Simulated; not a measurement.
Space group Pmn2_1 (No. 31). a = 8.568 Å, b = 7.419 Å, c = 6.947 Å, α = 90.00°, β = 90.00°, γ = 90.00°
```tsv
atom	site	symmetry	x	y	z
Mg	4b	1	0.2501	0.3338	0.9984
Mg	2a	m..	0.0000	0.1680	0.4987
Cd	2a	m..	0.5000	0.1662	0.4998
Se	2a	m..	0.5000	0.1655	0.8865
Se	2a	m..	0.0000	0.1753	0.8729
Se	4b	1	0.2443	0.3370	0.3726
```

Equation of state of this Mg3CdSe4 structure (not necessarily the ground state), with shape and atoms relaxed at each volume where symmetry leaves them free. Computed with DFT PBE, scalar-relativistic, plane waves, PAW.

Plane waves to 420 eV, a k mesh through Γ of 4×4×4 on the computed 16-atom cell and Gaussian smearing (0.02 eV); no spin polarisation.

| V (Å³/atom) | E − E(largest V) (meV/atom) | P (GPa) | gap on mesh (eV) |
| --- | --- | --- | --- |
| 24.288 | 36.82 | 7.49 | 2.51 |
| 25.116 | 4.29 | 5.15 | 2.38 |
| 25.944 | -17.07 | 3.16 | 2.26 |
| 26.772 | -28.89 | 1.46 | 2.14 |
| 27.600 | -32.58 | 0.01 | 2.03 |
| 28.428 | -29.31 | -1.24 | 1.92 |
| 29.256 | -20.09 | -2.30 | 1.82 |
| 30.360 | 0.00 | -3.49 | 1.69 |

**Question.** Fit a third-order Birch–Murnaghan equation, E = E0 + (9V0B0/16)·[(x − 1)³B0' + (x − 1)²(6 − 4x)] with x = (V0/V)^(2/3), to E(V).

**Answer.** V0 = 27.60 Å³/atom, B0 = 45 GPa, B0' = 4.2.

The cell was found from a proposed guess, not taken from experiment.

Cost: of two of the runs behind this (PBE cell relaxation; inputs of 16 atoms), the shorter needed 64 s of wall time and the longer 5.6 min, on one thread of Intel Xeon Platinum 8559C (Emerald Rapids). Launch command: `dft run input.yaml --threads 1 --pin off --max-ram 2560MiB --backend cpu --events-out ev --progress --plain --runs-dir out`. The hosts were shared with other jobs. The program was a development build.
